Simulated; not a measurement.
SnPt, DFT, PBE, norm-conserving pseudopotentials, the program's default files, scalar-relativistic, on 2 threads of AMD EPYC 9R45 96-Core Processor (Zen 5) (shared host).

Command: `dft run input.yaml --threads 2 --pin off --max-ram 5120MiB --backend cpu --events-out ev --progress --plain --runs-dir out`

```yaml
crystal:
  lattice:
    - [4.1865934148, 0.0, 0.0]
    - [-2.0932967074, 3.6256962525, 0.0]
    - [0.0, 0.0, 5.5072928036]
  atoms:
    - { symbol: Sn, position: [0.3333333333, 0.6666666667, 0.25] }
    - { symbol: Sn, position: [0.6666666667, 0.3333333333, 0.75] }
    - { symbol: Pt, position: [0.0, 0.0, 0.0] }
    - { symbol: Pt, position: [0.0, 0.0, 0.5] }
kpoints:
  mp_grid: { grid: [9, 9, 6] }
scf:
  occupations: { method: fermi_dirac, width: 0.05 }
hamiltonian:
  xc: pbe
  pseudopotentials: { kind: nc }
output:
  forces: true
  stress: true
  eigenvalues: true
```

Question: How large is the problem that the program sets up?

Answer: 48 irreducible k-points, 7291 plane waves at Γ, 39 bands.

Question: About how long does it take, and how much memory?

Answer: 8.3 s of wall time for 9 SCF iterations, with a peak of 0.78 GiB. Times on shared machines scatter by tens of per cent.
